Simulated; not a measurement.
Input

```yaml
crystal:
  lattice:
    - [-1.6487965783, 2.0094341443, 1.4715012845]
    - [2.0094341443, -1.6487965783, 1.4715012845]
    - [3.3063060428, 3.3063060428, -0.8109929218]
  atoms:
    - { symbol: Hf, position: [0.0416835616, 0.9583164384, 0.0] }
    - { symbol: Hf, position: [0.7083164384, 0.2916835616, 0.5] }
hamiltonian:
  xc: lda
  pseudopotentials:
    kind: paw
    paw:
      Hf: "pseudopotentials/Hf.paw"
basis:
  ecutwfc: 420
  fft_grid_basis: typed
kpoints:
  mp_grid: { grid: [13, 13, 7], shift: [0, 0, 0] }
magnetization:
  spin_polarized: false
scf:
  occupations: { method: fermi_dirac, width: 0.1 }
  lower_state_search: "off"
output:
  stress: true
```

Output

```
Warning: the record states the generating functional pbe (its physics header spells it `PBE`), which answers neither for hamiltonian.xc's functional nor for the lda family's — results may be inconsistent (PPs are generated against a specific XC)
Engine: dft, x86_64-unknown-linux-gnu
Pseudopotentials: kind: paw
Pseudopotential: Hf, paw, valence charge 26, recommended cutoff 420 eV (normal) 
Functional definition: SPW92
  exchange = slater_x
  correlation = pw_c
Crystal: 2 atoms, lattice volume = 36.666 Å³
Basis set: ecut = 420 eV, 711 PW (Γ)
Bands: 32, of which v1, the nominal top of the filled ones, is band 26 counted from 1 (25 counted from 0)
Symmetry: 4 space group operations
Space group: C2/c (ITA 15), of the structure as read, at distance tolerance 3.3e-5 Å
k-points: 322 of 1183
Non-local potential: Hf, projectors of the file, l = 0: 3, l = 1: 2, l = 2: 2, l = 3: 3
PAW form: soft (Blöchl's): semilocal exchange-correlation on the pseudo side does not see the compensation charge
PAW frozen core: Hf, regenerated for the run's functional, and the local potential with it (the file was generated under x = pbe(κ = 0.804, μ = 0.2195149727645171), c = pbe(β = 0.06672455060314922))
PAW one-centre angular grid: Hf, 590 points (default); XC on 64 Gauss nodes
Initial density: superposition of atomic densities (neutral atoms: chi_scale 0, normalization atom), corrected by the library's trained network
Initial wavefunctions: pseudopotential atomic-orbital guess
Functional: x = slater, c = lda
SCF iter   1: F=—  HF=-30953.472704 eV  |F-HF|=—  |Δ(HF+E_count)|=         —  Δρ=4.96e-3  dr2=2.51e-3  ethr=1.77e-3  ⟨swp⟩=5.7  Hψ=36548  notcnv=0
SCF iter   2: F=—  HF=-30953.471414 eV  |F-HF|=—  |Δ(HF+E_count)|=   1.29e-3  Δρ=2.85e-3  dr2=9.90e-4  ethr=4.83e-6  ⟨swp⟩=2.3  Hψ=20945  notcnv=0
SCF iter   3: F=—  HF=-30953.471099 eV  |F-HF|=—  |Δ(HF+E_count)|=   3.15e-4  Δρ=1.27e-3  dr2=2.33e-4  ethr=1.90e-6  ⟨swp⟩=2.1  Hψ=17454  notcnv=0
SCF iter   4: F=—  HF=-30953.471023 eV  |F-HF|=—  |Δ(HF+E_count)|=   7.58e-5  Δρ=2.22e-4  dr2=1.65e-5  ethr=4.49e-7  ⟨swp⟩=2.2  Hψ=17953  notcnv=0
SCF iter   5: F=—  HF=-30953.471019 eV  |F-HF|=—  |Δ(HF+E_count)|=   3.98e-6  Δρ=4.06e-5  dr2=3.06e-7  ethr=3.18e-8  ⟨swp⟩=2.3  Hψ=18370  notcnv=0
SCF iter   6: F=—  HF=-30953.471019 eV  |F-HF|=—  |Δ(HF+E_count)|=   6.25e-8  Δρ=1.00e-5  dr2=3.56e-8  ethr=1.92e-10  ⟨swp⟩=7.5  Hψ=58459  notcnv=0
SCF iter   7: F=-30953.471019 eV  HF=-30953.471019 eV  |F-HF|=3.74e-9  |Δ(HF+E_count)|=   1.07e-7  Δρ=2.54e-6  dr2=2.74e-9  ethr=6.85e-11  ⟨swp⟩=6.1  Hψ=47066  notcnv=0
SCF 1 converged in 7 iterations: F = -30953.471019 eV  dr2 = 2.74e-9
SCF converged after 7 iterations
Free energy (F): -30953.471019 eV
Harris-Foulkes:  -30953.471019 eV  (|F-HF|=3.74e-9)
Internal energy: -30953.417011 eV  (E = F + TS)
E sigma→0 (E₀):  -30953.444015 eV
Entropy (-TS):   -0.054008 eV (-27.004 meV/atom)
Fermi energy:    24.291570 eV
--- Per-component energies (eV) ---
  E_band       = 317.155083
  E_kinetic    = 867.151922
  E_local      = -9083.932509  (includes V_loc(G=0)·N_el)
  E_nonlocal   = -2463.460826
  E_hartree    = 4360.697420
  E_xc         = -601.622191
  E_vxc        = -541.433961  (∫ρ·V_xc dr)
  E_paw        = -13376.302238  (= ΣΔE_a)
  E_vpaw       = 2817.435372  (= ΣTr[D̂ρ^β])
  E_aug_tail   = -0.000003  (compensation charges beyond the density's cutoff)
  E_ewald      = -10660.863071
  E_core_change = 4.914485  (= ΣΔE_core)
  E_smearing   = -0.054008  (= −TS)
  E_closure    = 0.000000  (closes the sum)
  Σ components = -30953.471019   (vs F -30953.471019, Δ=0.00e0)
--- Stress (GPa, compression-positive) ---
       19.377359       0.842698      -0.201915
        0.842698      19.377359      -0.201915
       -0.201915      -0.201915      18.590652
  P = ⅓ Tr σ = 19.1151 GPa (191.151 kbar)
```

Timing: the run behind this (2 atoms in its input) took 49 s of wall time on 2 threads (processor not recorded). The program was a development build.
